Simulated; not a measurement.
## Relaxing Ta₂Te

The calculation used DFT PBE, scalar-relativistic, plane waves, PAW.

The start puts Ta₂Te on the 2H molybdenite structure type (P6_3/mmc, No. 194), with Te in place of Mo, Ta in place of S, at a guessed volume.

The final relaxation ran on this input, with the default PAW datasets:

```yaml
crystal:
  lattice:
    - [3.3761635478, 0.0, 0.0]
    - [-1.6880817739, 2.9238433997, 0.0]
    - [0.0, 0.0, 12.5356601243]
  atoms:
    - { symbol: Ta, position: [0.3333333333, 0.6666666667, 0.5805573298] }
    - { symbol: Ta, position: [0.6666666667, 0.3333333333, 0.0805573298] }
    - { symbol: Ta, position: [0.3333333333, 0.6666666667, 0.9194426702] }
    - { symbol: Ta, position: [0.6666666667, 0.3333333333, 0.4194426702] }
    - { symbol: Te, position: [0.3333333333, 0.6666666667, 0.25] }
    - { symbol: Te, position: [0.6666666667, 0.3333333333, 0.75] }
basis:
  ecutwfc: 420
kpoints:
  mp_grid: { grid: [12, 12, 4] }
hamiltonian:
  xc: pbe
scf:
  occupations: { method: gaussian, width: 0.1 }
output:
  forces: true
  stress: true
  eigenvalues: true
relax:
  adjacent_minimum: "off"
  f_tol: 0.01
  max_steps: 80
  cell: { stress_tol: 0.05 }
```

Launched as:

```bash
dft run input.yaml --threads 1 --pin off --max-ram 2560MiB --backend cpu --events-out ev --progress --plain --runs-dir out
```

It took 100 s on 1 thread of Arm Neoverse V2, with other jobs on the host, peak memory 0.56 GiB.

The program printed at the end:

```
SCF converged after 8 iterations
Free energy (F): -53687.868062 eV
Harris-Foulkes:  -53687.868062 eV  (|F-HF|=2.18e-11)
Internal energy: -53687.839347 eV  (E = F + TS)
E sigma→0 (E₀):  -53687.853704 eV
Entropy (-TS):   -0.028715 eV (-4.786 meV/atom)
Fermi energy:    16.810534 eV
--- Per-component energies (eV) ---
  E_band       = -835.554993
  E_kinetic    = 1825.632729
  E_local      = -4178.677094  (includes V_loc(G=0)·N_el)
  E_nonlocal   = -560.932093
  E_hartree    = 2158.630598
  E_xc         = -1122.804431
  E_vxc        = -1025.437558  (∫ρ·V_xc dr)
  E_paw        = -42912.300360  (= ΣΔE_a)
  E_vpaw       = -1213.402414  (= ΣTr[D̂ρ^β])
  E_aug_tail   = 0.000239  (compensation charges beyond the density's cutoff)
  E_ewald      = -8897.388936
  E_smearing   = -0.028715  (= −TS)
  E_closure    =  0.000000  (closes the sum)
  Σ components = -53687.868062   (vs F -53687.868062, Δ=0.00e0)
--- Forces (eV/Å), atoms counted from 1 ---
  atom   1  Ta     0.00000000     0.00000000     0.00000326
  atom   2  Ta     0.00000000     0.00000000     0.00000326
  atom   3  Ta     0.00000000     0.00000000    -0.00000326
  atom   4  Ta     0.00000000     0.00000000    -0.00000326
  atom   5  Te     0.00000000     0.00000000     0.00000000
  atom   6  Te     0.00000000     0.00000000     0.00000000
  max |Σ_I F_I| component: 1.16e-17 eV/Å
--- Stress (GPa, compression-positive) ---
        0.008614       0.000000       0.000000
        0.000000       0.008614       0.000000
        0.000000       0.000000       0.013120
  P = ⅓ Tr σ = 0.0101 GPa (0.101 kbar)
--- Relaxed structure (4 steps of the walk, 3 accepted, 1 SCFs on fresh bases) ---
  F+E_penalty+E_count = -53687.86806166 eV   max|allowed force component| = 3.265e-6 eV/Å   (the final SCF, on the basis selected at the relaxed cell)
  cell:  # Å, volume = 123.5735 Å³
    - [3.369747, 0.0, 0.0]
    - [-1.684874, 2.918287, 0.0]
    - [0.0, 0.0, 12.566086]
  atoms:
    - { symbol: Ta, position: [0.333333, 0.666667, 0.580392] }
    - { symbol: Ta, position: [0.666667, 0.333333, 0.080392] }
    - { symbol: Ta, position: [0.333333, 0.666667, 0.919608] }
    - { symbol: Ta, position: [0.666667, 0.333333, 0.419608] }
    - { symbol: Te, position: [0.333333, 0.666667, 0.25] }
    - { symbol: Te, position: [0.666667, 0.333333, 0.75] }
```

Absolute energies hang on the potentials; compare differences alone.

The result has space group P6_3/mmc (No. 194). Around Ta lie 3 Ta at 2.80 Å, 3 Te at 2.89 Å and 6 Ta at 3.37 Å; Te is coordinated by 6 Ta at 2.89 Å and 6 Te at 3.37 Å.

Against the elements it lies at 0.18 eV/atom. The zero of energy is the elements' standard structures at the same level; no fitted shifts are applied.

The k mesh leaves about 4 meV/atom of noise in metals. Spin–orbit coupling is left out.

A structure relaxed within its symmetry needn't be a true minimum.